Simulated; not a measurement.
# HoTe: single point with r2SCAN+U

The system is HoTe.

```
CELL_PARAMETERS angstrom
3.03600 3.03600 6.07200
3.03600 -3.03600 0.00000
3.03600 3.03600 0.00000
ATOMIC_POSITIONS crystal
Ho 0.50000 0.00000 0.50000
Ho 0.00000 0.50000 0.50000
Te 0.00000 0.00000 0.00000
Te 0.50000 0.50000 0.00000
```

The cell comes from a database or a generator and needn't be the stable form of this composition.

The cell isn't the ideal one: another cell of the same crystal, with 4 atoms.

```
Program             : unnamed code
Task                : single point
Functional          : r2SCAN
Potentials or basis : built-in PAW
Cutoff              : 500 eV (not typed: the program's choice for these potentials)
k mesh              : 5 × 5 × 5
Occupations         : gaussian, width 0.05 eV
Spin                : collinear spin, antiferromagnetic start
Starting moments    : [4.0, -4.0, 0.0, 0.0] μB
Hubbard terms       : Ho f U = 6 eV
Hubbard projectors  : ortho-atomic (the default)
Double counting     : fll (the default)
```

| Item | Value |
| --- | --- |
| Pressure | 1.7 GPa |
| Band gap on the k mesh | none (metal or under the smearing width) |
| Net moment | 0.00 μB per cell |
| Absolute moment | 8.32 μB per cell |
| Site moments | Ho +4.08, -4.08; Te +0.01, -0.01 μB |

Stress tensor (GPa, compression positive):
```
1.64 0.00 0.00
0.00 1.65 0.00
0.00 0.00 1.78
```

Levels at points of the mesh, in eV from the Fermi level:
Spin up:
```csv
k point,band 33,band 34,band 35,band 36,band 37,band 38,band 39,band 40,band 41,band 42
"(0.00, 0.00, 0.00)",-3.85,-2.72,-2.71,-2.71,-2.19,-0.43,-0.43,-0.39,0.22,0.25
```
Spin down:
```tsv
k point	band 35	band 36	band 37	band 38	band 39	band 40
(0.00, 0.00, 0.00)	-2.71	-2.71	-2.19	-0.43	-0.43	-0.39
```

Eigenvalues of the final occupation matrices:
```csv
site,spin,trace,eigenvalues
site 1,1,6.97,1.00 1.00 1.00 1.00 1.00 1.00 1.00
site 1,2,3.02,0.00 0.01 0.01 0.01 1.00 1.00 1.00
site 2,1,3.02,0.00 0.01 0.01 0.01 1.00 1.00 1.00
site 2,2,6.97,1.00 1.00 1.00 1.00 1.00 1.00 1.00
```

Run time: 5.3 min on 2 threads of Arm Neoverse V2 (shared host), peak memory 1.8 GiB.

Caveat: the magnetic or orbital state may not be the lowest; spin-orbit coupling is left out, which moves the levels of the heavy elements; the PAW data sets come from PBE, with cores solved anew for the run's functional, which leaves a small shift of forces and pressure. The state reached can hang on the start; a lower one may exist.
